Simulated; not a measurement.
Runs of the program on TlS. It takes space group Fm-3m (No. 225, cubic). Conventional cell: a = 5.857 Å, b = 5.857 Å, c = 5.857 Å, α = 90.00°, β = 90.00°, γ = 90.00°. Tl (site symmetry m-3m) is surrounded by 6 S at 2.93 Å. S (site symmetry m-3m) has 6 Tl at 2.93 Å as nearest neighbours. The cell was built by a generator and needn't be a form met in nature.

```tsv
task	level	spin	cell	k mesh	points for each segment of the path	gap on the mesh (eV)	pressure (GPa)	relaxed volume (Å³/atom)
band structure	LDA	off	as given	6 × 6 × 6	14	none	-4.9	-
relaxation of cell and atoms	PBEsol+D3(BJ)	off	relaxed	8 × 8 × 8	-	none	0.0	22.59
relaxation of cell and atoms	PBEsol+D4	off	relaxed	8 × 8 × 8	-	none	0.0	(a)
relaxation of cell and atoms	LDA	SOC, no magnetisation	relaxed	6 × 6 × 6	-	none	0.0	22.61
relaxation of cell and atoms	PBEsol	off	relaxed	8 × 8 × 8	-	none	0.0	23.48
band structure	LDA	SOC, no magnetisation	as given	6 × 6 × 6	14	none	(b)	-
relaxation of cell and atoms	LDA	off	relaxed	6 × 6 × 6	-	none	0.0	22.84
```

Alike in all rows: potentials or basis built-in PAW; cutoff (eV) 420; smearing fermi-dirac 0.05 eV.

Problem. Estimate the missing entries.

Solution. (a) 22.92; (b) -5.4.

Caveats: the PAW data sets come from PBE, with cores solved anew for the run's functional, which leaves a small shift of forces and pressure; the plane-wave basis is chosen anew once the cell has moved, so the energies of steps on either side of that aren't comparable (some runs); pairwise dispersion overbinds metals, which lowers pressure and volume (some runs); spin-orbit coupling is left out, which moves the levels of the heavy elements (some runs).

A k mesh can miss the band edges, and rows without SOC leave out spin-orbit coupling on Tl.

A gap of «none» marks a metal or a gap under the smearing width.

Wall-clock times with 2 atoms in the input: LDA band structure, 2 s; LDA cell relaxation, 2.2 s; PBEsol cell relaxation, 3.9 s; PBEsol+D3(BJ) cell relaxation, 4.2 s; PBEsol+D4 cell relaxation, 4.2 s; LDA band structure with spin-orbit coupling, 10 s; LDA cell relaxation with spin-orbit coupling, 13 s. They ran on 2 threads of Arm Neoverse V1 or Arm Neoverse V2. The times give a sense of scale, and aren't a controlled comparison. The hosts were shared, so the times are rough. The program was a development build.
